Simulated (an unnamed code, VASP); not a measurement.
## CaO: VASP beside the unnamed code

Wanted: the spread between two codes on one cell, functional and k mesh. Of the first pair: The cell is taken from a series of runs on this material, whose earlier steps may have relaxed, scaled, displaced or heated it; both programs get it as it stands.

Calculated with the unnamed code; plane waves, with VASP 6.6.1 beside it; PBEsol.

### Step 1. Starting point

The structure is cubic, space group Fm-3m (No. 225). The conventional cell has a = 4.767 Å, b = 4.767 Å, c = 4.767 Å, α = 90.00°, β = 90.00°, γ = 90.00°. Ca has 6 O at 2.38 Å nearest. Nearest to O lie 6 Ca at 2.38 Å. Farther neighbours and most contacts between anions are not listed.

Structure file:

```cif
data_structure
_symmetry_space_group_name_H-M 'Fm-3m'
_symmetry_Int_Tables_number 225
_cell_length_a 4.7668
_cell_length_b 4.7668
_cell_length_c 4.7668
_cell_angle_alpha 90.000
_cell_angle_beta 90.000
_cell_angle_gamma 90.000
_cell_volume 108.31
loop_
_atom_site_label
_atom_site_type_symbol
_atom_site_symmetry_multiplicity
_atom_site_Wyckoff_symbol
_atom_site_fract_x
_atom_site_fract_y
_atom_site_fract_z
_atom_site_occupancy
Ca1 Ca 4 a 0.00000 0.00000 0.00000 1
O1 O 4 b 0.50000 0.00000 0.00000 1
```

### Step 2. VASP: relaxation of cell and atoms, PBEsol

The relaxed volume is the usual yardstick between codes: in a stiff, nearly cubic crystal its relative difference is about their pressure difference at one cell divided by the bulk modulus.

Lines of VASP's logs that name or quote its potential files are left out.

Contents of INCAR:

```
SYSTEM = CaO
PREC = Accurate
ENCUT = 600
EDIFF = 1E-07
NELM = 120
ISMEAR = -1
SIGMA = 0.02
LREAL = .FALSE.
ALGO = Normal
GGA = PS
NBANDS = 14
LORBIT = 11
LWAVE = .FALSE.
LCHARG = .FALSE.
ISIF = 3
IBRION = 2
NSW = 80
EDIFFG = -0.005
LASPH = .TRUE.
GGA_COMPAT = .FALSE.
NELMIN = 4
EFERMI = MIDGAP
```

Contents of POSCAR:

```
CaO
1.0
    0.0000000000      2.3833807765      2.3833807765
    2.3833807765      0.0000000000      2.3833807765
    2.3833807765      2.3833807765      0.0000000000
Ca O
1 1
Direct
    0.0000000000      0.0000000000      0.0000000000
    0.5000000000      0.5000000000      0.5000000000
```

Contents of KPOINTS:

```
Automatic mesh
0
Gamma
10 10 10
0 0 0
```

Potentials, in the order of the species: Ca_sv and O (PBE family, release 64).

The run is started by

```bash
$ mpirun -np 1 vasp_std
```

Numbers of over 12 decimals in the logs are rounded to 6 here.

The log of the run:

```text
[banner, memory and clock lines left out]
running    1 mpi-ranks, on    1 nodes
 distrk:  each k-point on    1 cores,    1 groups
 distr:  one band on    1 cores,    1 groups

 POSCAR found type information on POSCAR CaO
 POSCAR found :  2 types and       2 ions
|                                                                             |
|               ----> ADVICE to this user running VASP <----                  |
|                                                                             |
|     You enforced a specific xc type in the INCAR file but a different       |
|     [... a line on the potential file left out ...]
|     I HOPE YOU KNOW WHAT YOU ARE DOING!                                     |
|                                                                             |

 LDA part: xc-table for (Slater+PW92), standard interpolation
 POSCAR, INCAR and KPOINTS ok, starting setup
 FFT: planning ... GRIDC
 FFT: planning ... GRID_SOFT
 FFT: planning ... GRID
 WAVECAR not read
 entering main loop
       N       E                     dE             d eps       ncg     rms          rms(c)
DAV:   1     0.134769372016E+03    0.13477E+03   -0.91803E+03  1316   0.130E+03
DAV:   2    -0.870900535055E+01   -0.14348E+03   -0.13462E+03  1616   0.321E+02
DAV:   3    -0.147480617380E+02   -0.60391E+01   -0.59896E+01  1490   0.686E+01
DAV:   4    -0.149325704264E+02   -0.18451E+00   -0.18432E+00  1892   0.101E+01
DAV:   5    -0.149344972174E+02   -0.19268E-02   -0.19266E-02  1520   0.109E+00    0.806E+00
DAV:   6    -0.134929826522E+02    0.14415E+01   -0.48695E+00  1398   0.224E+01    0.353E+00
DAV:   7    -0.134285462547E+02    0.64436E-01   -0.48826E-01  1640   0.705E+00    0.175E+00
DAV:   8    -0.134137357598E+02    0.14810E-01   -0.71926E-02  1610   0.288E+00    0.332E-01
DAV:   9    -0.134128227526E+02    0.91301E-03   -0.81154E-03  1658   0.672E-01    0.116E-01
DAV:  10    -0.134132699280E+02   -0.44718E-03   -0.87687E-04  1420   0.383E-01    0.721E-02
DAV:  11    -0.134132046427E+02    0.65285E-04   -0.10196E-04  1798   0.144E-01    0.612E-03
DAV:  12    -0.134132041479E+02    0.49477E-06   -0.11812E-05  1480   0.387E-02    0.572E-03
DAV:  13    -0.134132037631E+02    0.38479E-06   -0.11321E-06  1492   0.127E-02    0.103E-03
DAV:  14    -0.134132038031E+02   -0.39973E-07   -0.87549E-08  1184   0.286E-03
   1 F= -.13413204E+02 E0= -.13413204E+02  d E =-.134132E+02
 curvature:   0.00 expect dE= 0.000E+00 dE for cont linesearch  0.000E+00
 trial: gam= 0.00000 g(F)=  0.191E-58 g(S)=  0.732E-03 ort = 0.000E+00 (trialstep = 0.100E+01)
 search vector abs. value=  0.732E-03
 bond charge predicted
       N       E                     dE             d eps       ncg     rms          rms(c)
DAV:   1    -0.134194855530E+02   -0.62818E-02   -0.14796E-01  1472   0.413E+00    0.535E-01
DAV:   2    -0.134144244871E+02    0.50611E-02   -0.16160E-02  1628   0.115E+00    0.207E-01
DAV:   3    -0.134134747121E+02    0.94978E-03   -0.19555E-03  2230   0.549E-01    0.795E-02
DAV:   4    -0.134133712639E+02    0.10345E-03   -0.79032E-04  2068   0.227E-01    0.269E-02
DAV:   5    -0.134133672343E+02    0.40296E-05   -0.58198E-06  1418   0.255E-02    0.287E-02
DAV:   6    -0.134134172472E+02   -0.50013E-04   -0.10023E-04  2136   0.539E-02    0.829E-03
DAV:   7    -0.134134164181E+02    0.82909E-06   -0.70654E-07  1316   0.102E-02    0.497E-03
DAV:   8    -0.134134156645E+02    0.75362E-06   -0.59152E-07  2116   0.561E-03    0.795E-04
DAV:   9    -0.134134158419E+02   -0.17748E-06   -0.14499E-08   712   0.163E-03    0.559E-04
DAV:  10    -0.134134157782E+02    0.63751E-07   -0.74646E-09   682   0.900E-04
   2 F= -.13413416E+02 E0= -.13413416E+02  d E =-.211975E-03
 trial-energy change:   -0.000212  1 .order   -0.000215   -0.000732    0.000303
 step:   0.7041(harm=  0.7072)  dis= 0.00000  next Energy=   -13.413461 (dE=-0.257E-03)
 bond charge predicted
       N       E                     dE             d eps       ncg     rms          rms(c)
DAV:   1    -0.134139924315E+02   -0.57659E-03   -0.12941E-02  1472   0.122E+00    0.159E-01
DAV:   2    -0.134135437277E+02    0.44870E-03   -0.14056E-03  1610   0.339E-01    0.610E-02
DAV:   3    -0.134134613353E+02    0.82392E-04   -0.17068E-04  2190   0.163E-01    0.235E-02
DAV:   4    -0.134134530539E+02    0.82814E-05   -0.68253E-05  2080   0.667E-02    0.782E-03
DAV:   5    -0.134134526908E+02    0.36311E-06   -0.49661E-07  1392   0.745E-03    0.825E-03
DAV:   6    -0.134134607901E+02   -0.80993E-05   -0.84523E-06  2130   0.152E-02    0.263E-03
DAV:   7    -0.134134609185E+02   -0.12847E-06   -0.59529E-08   892   0.313E-03    0.154E-03
DAV:   8    -0.134134609815E+02   -0.63012E-07   -0.36832E-08   772   0.205E-03
   3 F= -.13413461E+02 E0= -.13413461E+02  d E =-.257178E-03
 curvature:  -0.35 expect dE=-0.161E-12 dE for cont linesearch -0.161E-12
 trial: gam= 0.00000 g(F)=  0.722E-60 g(S)=  0.455E-12 ort =-0.183E-07 (trialstep = 0.941E+00)
 search vector abs. value=  0.100E-09
 reached required accuracy - stopping structural energy minimisation
```

OUTCAR, selected parts (step 2):

```text
ion  position               nearest neighbor table
   1  0.000  0.000  0.000-   2 2.38   2 2.38   2 2.38   2 2.38   2 2.38   2 2.38
   2  0.500  0.500  0.500-   1 2.38   1 2.38   1 2.38   1 2.38   1 2.38   1 2.38

  LATTYP: Found a face centered cubic cell.
 ALAT       =     4.7667615530

 Subroutine GETGRP returns: Found 48 space group operations
 (whereof 48 operations were pure point group operations)

The static configuration has the point symmetry O_h .

 Found     47 irreducible k-points:

   k-points           NKPTS =     47   k-points in BZ     NKDIM =     47   number of bands    NBANDS=     14

   dimension x,y,z NGX =    28 NGY =   28 NGZ =   28
   dimension x,y,z NGXF=    56 NGYF=   56 NGZF=   56

   ENCUT  =  600.0 eV  44.10 Ry    6.64 a.u.   6.73  6.73  6.73*2*pi/ulx,y,z

   NELECT =      16.0000    total number of electrons

 k-points in reciprocal lattice and weights: Automatic mesh
   0.00000000  0.00000000  0.00000000       0.001
   0.10000000  0.00000000  0.00000000       0.008
   0.20000000  0.00000000  0.00000000       0.008
   0.30000000  0.00000000  0.00000000       0.008
   0.40000000  0.00000000  0.00000000       0.008
   0.50000000  0.00000000  0.00000000       0.004
   0.10000000  0.10000000  0.00000000       0.006
   0.20000000  0.10000000  0.00000000       0.024
   0.30000000  0.10000000  0.00000000       0.024
[...]
-0.30000000  0.40000000  0.20000000       0.024
  -0.30000000  0.50000000  0.20000000       0.012

 average (electrostatic) potential at core
       1 -43.6019       2 -70.1325

 E-fermi :   4.0688

 k-point     1 :       0.0000    0.0000    0.0000
  band No.  band energies     occupation
    ...
      4     -15.8261      2.00000
      5     -13.1772      2.00000
      6       2.3059      2.00000
      7       2.3059      2.00000
      8       2.3059      2.00000
      9       7.0303      0.00000
     10       8.5459      0.00000
     11       8.5459      0.00000
     12       8.5459      0.00000
     13      10.1180      0.00000
    ...

 k-point     2 :       0.1000    0.0000    0.0000
  band No.  band energies     occupation
    ...
      4     -15.8317      2.00000
      5     -13.0060      2.00000
      6       1.9298      2.00000
      7       2.1590      2.00000
      8       2.1590      2.00000
      9       7.4978      0.00000
     10       8.5070      0.00000
     11       8.7247      0.00000
     12       8.7247      0.00000
     13      10.3702      0.00000
    ...

 k-point     3 :       0.2000    0.0000    0.0000
  band No.  band energies     occupation
    ...
      4     -15.8464      2.00000
      5     -12.6253      2.00000
      6       1.1289      2.00000
      7       1.8082      2.00000
      8       1.8082      2.00000
      9       8.4100      0.00000
     10       8.6737      0.00000
     11       9.2192      0.00000
     12       9.2192      0.00000
     13      11.0230      0.00000
    ...

  Total       -0.0000025     -0.0000025     -0.0000025      0.0000000      0.0000000     -0.0000000
  in kB       -0.0001476     -0.0001476     -0.0001476      0.0000000      0.0000000     -0.0000000
  external PRESSURE =      -0.0001476 kB  Pullay stress =       0.0000000 kB

  energy-cutoff  :      600.00
  volume of cell :       27.22
      direct lattice vectors                 reciprocal lattice vectors
    -0.000000000  2.387452843  2.387452843    -0.209428220  0.209428220  0.209428220
     2.387452843  0.000000000  2.387452843     0.209428220 -0.209428220  0.209428220
     2.387452843  2.387452843  0.000000000     0.209428220  0.209428220 -0.209428220

 POSITION                                       TOTAL-FORCE (eV/Angst)
 -----------------------------------------------------------------------------------
      0.00000      0.00000      0.00000        -0.000000      0.000000     -0.000000
      2.38745      2.38745      2.38745         0.000000     -0.000000      0.000000
 -----------------------------------------------------------------------------------
    total drift:                                0.000000      0.000000      0.000000

  FREE ENERGIE OF THE ION-ELECTRON SYSTEM (eV)
  ---------------------------------------------------
  free  energy   TOTEN  =       -13.4134609815 eV

  energy  without entropy=      -13.4134609815  energy(sigma->0) =      -13.41346098

 reached required accuracy - stopping structural energy minimisation

 total charge
# of ion       s       p       d       tot
------------------------------------------
    1        2.043   5.882   0.314   8.238
    2        1.542   3.440   0.000   4.982
--------------------------------------------------
tot          3.585   9.322   0.314  13.220

[... 3 further parts left out ...]
```

The run keeps the 48 symmetry operations of its start, so it cannot find a distortion of lower symmetry.

### Step 3. The unnamed code: relaxation of cell and atoms, PBEsol

The unnamed code runs on its PAW soft_1 files.

The same cell, functional, mesh and smearing now go to the unnamed code.

Contents of input.yaml:

```yaml
crystal:
  lattice:
    - [0.0, 2.3833807765, 2.3833807765]
    - [2.3833807765, 0.0, 2.3833807765]
    - [2.3833807765, 2.3833807765, 0.0]
  atoms:
    - { symbol: Ca, position: [0.0, 0.0, 0.0] }
    - { symbol: O, position: [0.5, 0.5, 0.5] }
kpoints:
  mp_grid: { grid: [10, 10, 10] }
scf:
  occupations: { method: fermi_dirac, width: 0.02 }
hamiltonian:
  xc: pbesol
  pseudopotentials: { kind: paw, paw: { folder: soft_1 }, xc_functional: pbe }
basis:
  ecutwfc: 600
output:
  forces: true
  stress: true
relax:
  f_tol: 0.005
  max_steps: 70
  cell: { stress_tol: 0.02, p_target: 0 }
```

The run is started by

```bash
$ dft run input.yaml --threads 4 --pin off --max-ram 10240MiB --backend cpu --events-out ev --progress --plain --runs-dir out
```

The log of the run:

```text
Engine: dft, aarch64-unknown-linux-gnu
Pseudopotentials: kind: paw
Pseudopotential: Ca, paw, valence charge 10, recommended cutoff 420 eV (normal), soft_1/Ca.paw
Pseudopotential: O, paw, valence charge 6, recommended cutoff 420 eV (normal), soft_1/O.paw
Functional definition: PBEsol
  exchange = pbesol_x
  correlation = pbesol_c
Crystal: 2 atoms, lattice volume = 27.078 Å³
Basis set: ecut = 600 eV, 893 PW (Γ), exchange–correlation on 54×54×54 points (8 copies of the dense FFT grid, shifted against one another)
Bands: 12, of which v1, the nominal top of the filled ones, is band 8 counted from 1 (7 counted from 0)
Symmetry: 48 space group operations
Space group: Fm-3m (ITA 225), of the structure as read, at distance tolerance 3.0e-5 Å
k-points: 47 of 1000
Non-local potential: Ca, projectors of the file, l = 0: 3, l = 1: 2, l = 2: 2
Non-local potential: O, projectors of the file, l = 0: 2, l = 1: 2, l = 2: 1
PAW form: soft (Blöchl's): semilocal exchange-correlation on the pseudo side does not see the compensation charge
PAW frozen core: Ca, regenerated for the run's functional, and the local potential with it (the file was generated under x = pbe(κ = 0.804, μ = 0.219515), c = pbe(β = 0.066725))
PAW frozen core: O, regenerated for the run's functional, and the local potential with it (the file was generated under x = pbe(κ = 0.804, μ = 0.219515), c = pbe(β = 0.066725))
PAW one-centre angular grid: Ca, 110 points (default); XC on 64 Gauss nodes
PAW one-centre angular grid: O, 110 points (default); XC on 64 Gauss nodes
Initial density: superposition of atomic densities (chi_scale 0.1, normalization cell, long waves kept (reshape's long-wave potential 0.00 eV rms))
Initial wavefunctions: pseudopotential atomic-orbital guess
Functional: x = pbesol(κ = 0.804, μ = 0.123457), c = pbesol(β = 0.046)
SCF iter   1: F=—  HF=-2358.823319 eV  |F-HF|=—  |Δ(HF+E_count)|=         —  Δρ=1.13e-1  dr2=3.10e0  ethr=3.10e-3  ⟨swp⟩=7.0  Hψ=3972  notcnv=0
preconditioner: auto → none  [insulator: Δε(μ)=1.805 eV  Ē_g=17.590 eV  σ=0.020 eV  W_gap=1.00  n_scr=8 (ndim 8)  ℏωp=26.7 eV  f_vac=0.000  D(μ)=0.00/eV (n_scr^D=0)  ε∞_Penn≈3.3]
SCF iter   2: F=—  HF=-2358.089074 eV  |F-HF|=—  |Δ(HF+E_count)|=   7.34e-1  Δρ=2.04e-2  dr2=1.03e-1  ethr=3.10e-3  ⟨swp⟩=2.8  Hψ=1559  notcnv=0
SCF iter   3: F=—  HF=-2358.103331 eV  |F-HF|=—  |Δ(HF+E_count)|=   1.43e-2  Δρ=9.96e-3  dr2=2.23e-2  ethr=6.44e-4  ⟨swp⟩=2.0  Hψ=746  notcnv=0
SCF iter   4: F=—  HF=-2358.115358 eV  |F-HF|=—  |Δ(HF+E_count)|=   1.20e-2  Δρ=5.80e-4  dr2=7.20e-5  ethr=1.39e-4  ⟨swp⟩=2.3  Hψ=887  notcnv=0
SCF iter   5: F=—  HF=-2358.115384 eV  |F-HF|=—  |Δ(HF+E_count)|=   2.64e-5  Δρ=1.75e-4  dr2=4.19e-6  ethr=4.50e-7  ⟨swp⟩=2.0  Hψ=1120  notcnv=0
SCF iter   6: F=—  HF=-2358.115384 eV  |F-HF|=—  |Δ(HF+E_count)|=   2.39e-7  Δρ=3.01e-5  dr2=1.70e-7  ethr=2.62e-8  ⟨swp⟩=2.8  Hψ=859  notcnv=0
SCF iter   7: F=-2358.115384 eV  HF=-2358.115384 eV  |F-HF|=1.22e-9  |Δ(HF+E_count)|=   3.76e-8  Δρ=2.30e-6  dr2=1.37e-9  ethr=6.25e-10  ⟨swp⟩=4.0  Hψ=1654  notcnv=0
SCF 1 converged in 7 iterations: F = -2358.115384 eV  dr2 = 1.37e-9
  greatest PAW one-centre occupation: 0.995 electrons in one spin orbital (limit 2), on the Ca atom at site 0 (counted from 0), in its partial waves of l = 0
relax step   1: F+E_penalty+E_count = -2358.11538421 eV  Δ(F+E_penalty+E_count) = +0.000e0 eV  max|allowed force component| = 1.029e-29 eV/Å  Δτ_max = 0.0000 Å  P = +0.000 GPa  Ω = 27.078 Å³  (7 SCF iters, dr2 threshold 1.00e-7 eV, accepted)
Initial density: handed on by an earlier stage of this run
Initial wavefunctions: pseudopotential atomic-orbital guess (no wavefunctions were taken with the density)
iter 1 solved again at ethr=2.06e-6 eV; its pass at ethr=3.10e-3 eV (dr2=3.29e-4 eV) is discarded
SCF iter   1: F=—  HF=-2358.115389 eV  |F-HF|=—  |Δ(HF+E_count)|=         —  Δρ=1.94e-6  dr2=3.81e-10  ethr=2.06e-6  ⟨swp⟩=2.3  Hψ=5275  notcnv=0
eigensolver tolerance schedule: the retry pair's looser diagonalisation over-reported the residual by 862151.97 of it (diagonalisation noise at an unbounded share of the residual, at the tolerance the schedule requests for it); recorded, not acted on — ethr = c·dr2/N_el stays at c = 1.0e-1
preconditioner: auto → none  [insulator: Δε(μ)=3.543 eV  Ē_g=18.111 eV  σ=0.020 eV  W_gap=1.00  n_scr=8 (ndim 8)  ℏωp=26.7 eV  f_vac=0.000  D(μ)=0.00/eV (n_scr^D=0)  ε∞_Penn≈3.2]
SCF iter   2: F=—  HF=-2358.115384 eV  |F-HF|=—  |Δ(HF+E_count)|=   4.68e-6  Δρ=3.44e-6  dr2=2.92e-9  ethr=2.38e-12  ⟨swp⟩=3.6  Hψ=1342  notcnv=0
SCF iter   3: F=—  HF=-2358.115384 eV  |F-HF|=—  |Δ(HF+E_count)|=  6.14e-10  Δρ=1.56e-6  dr2=5.70e-10  ethr=2.38e-12  ⟨swp⟩=2.5  Hψ=846  notcnv=0
SCF iter   4: F=—  HF=-2358.115384 eV  |F-HF|=—  |Δ(HF+E_count)|=  1.36e-10  Δρ=9.59e-7  dr2=2.06e-10  ethr=2.38e-12  ⟨swp⟩=2.0  Hψ=899  notcnv=0
SCF iter   5: F=—  HF=-2358.115384 eV  |F-HF|=—  |Δ(HF+E_count)|=  5.00e-11  Δρ=1.95e-7  dr2=7.63e-12  ethr=1.29e-12  ⟨swp⟩=2.4  Hψ=796  notcnv=0
SCF iter   6: F=-2358.115384 eV  HF=-2358.115384 eV  |F-HF|=9.09e-13  |Δ(HF+E_count)|=  1.82e-12  Δρ=5.19e-8  dr2=5.73e-13  ethr=1.00e-12  ⟨swp⟩=4.9  Hψ=1964  notcnv=0
SCF 2 converged in 6 iterations: F = -2358.115384 eV  dr2 = 5.73e-13
relax step   2: F+E_penalty+E_count = -2358.11538421 eV  Δ(F+E_penalty+E_count) = -1.039e-9 eV  max|allowed force component| = 1.565e-29 eV/Å  Δτ_max = 0.0000 Å  P = +0.001 GPa  Ω = 27.078 Å³  stress off target by 6.01e-4 GPa  SCF on the basis re-selected at this cell (its energy is not comparable with the rows above)  (6 SCF iters)
basis re-selected at this cell: Δ(F+E_penalty+E_count) = -1.039e-9 eV, ΔP = +0.000 GPa vs the last step (what re-selecting the basis moved, of the pressure what is left beyond the Pulay correction that the steps carried, after the strain that the cell walked since its last selection, with what the two solves' SCF thresholds leave and, on support functions, any second-order correction that the steps lacked; it is no m [...]
SCF converged after 6 iterations
Free energy (F): -2358.115384 eV
Harris-Foulkes:  -2358.115384 eV  (|F-HF|=9.09e-13)
Internal energy: -2358.115384 eV  (E = F + TS)
E sigma→0 (E₀):  -2358.115384 eV
Fermi energy:    9.595617 eV
--- Per-component energies (eV) ---
  E_band       = -96.684150
  E_kinetic    = 424.865618
  E_local      = -877.285395  (includes V_loc(G=0)·N_el)
  E_nonlocal   = 143.829831
  E_hartree    = 289.277303
  E_xc         = -199.312651
  E_vxc        = -251.436901  (∫ρ·V_xc dr)
  E_paw        = -1000.318975  (= ΣΔE_a)
  E_vpaw       = -115.212097  (= ΣTr[D̂ρ^β])
  E_aug_tail   = 0.000188  (compensation charges beyond the density's cutoff)
  E_ewald      = -1139.325386
  E_core_change = 0.154082  (= ΣΔE_core)
  E_smearing   = -0.000000  (= −TS)
  E_closure    = 0.000000  (closes the sum)
  Σ components = -2358.115384   (vs F -2358.115384, Δ=0.00e0)
--- Forces (eV/Å), atoms counted from 1 ---
  atom   1  Ca    -0.00000000     0.00000000     0.00000000
  atom   2  O      0.00000000    -0.00000000     0.00000000
  max |Σ_I F_I| component: 2.76e-29 eV/Å
--- Stress (GPa, compression-positive) ---
        0.000601       0.000000      -0.000000
        0.000000       0.000601      -0.000000
        0.000000       0.000000       0.000601
  P = ⅓ Tr σ = 0.0006 GPa (0.006 kbar)
--- Relaxed structure (1 steps of the walk, 1 accepted, 1 SCFs on fresh bases) ---
  F+E_penalty+E_count = -2358.11538421 eV   max|allowed force component| = 1.565e-29 eV/Å   (the final SCF, on the basis selected at the relaxed cell)
  cell:  # Å, volume = 27.0776 Å³
    - [0.0, 2.3833807765, 2.3833807765]
    - [2.3833807765, 0.0, 2.3833807765]
    - [2.3833807765, 2.3833807765, 0.0]
  atoms:
    - { symbol: Ca, position: [0.0, 0.0, 0.0] }
    - { symbol: O, position: [0.5, 0.5, 0.5] }
```

Together with a second run for the bands (not shown), it took 3.1 s on 4 threads of Arm Neoverse V1, shared host.

### Step 4. Differences

Known differences besides the potentials themselves: the unnamed code makes its cores anew for this functional, VASP keeps those of its PBE data sets; the unnamed code adds a Pulay correction to the stress that steers its cell, VASP none. Total energies have different zeros and are not compared.

The two programs side by side:

| quantity | unnamed code | VASP | difference |
| --- | --- | --- | --- |
| volume (Å³) | 27.08 | 27.22 | -0.51 % |
| edge a after relaxation, in the typed setting (Å) | 3.371 | 3.376 | -0.17 % |

(Continued in part 2 of 2.)

[Lines on the potential files, build, host, timing and source positions are cut from VASP's logs without a mark.]

[Logs are printed without paths, hosts, clocks, repeated set-up lines and the standing remarks that a program may print on its own settings, such as how far it seeks lower states.]

[Hosts, paths, dates, database ids (printed as entryN), source tags and the programs' standing remarks are cut or masked in the printed files.]

[VASP runs that did not converge can be left out without a line of their own.]
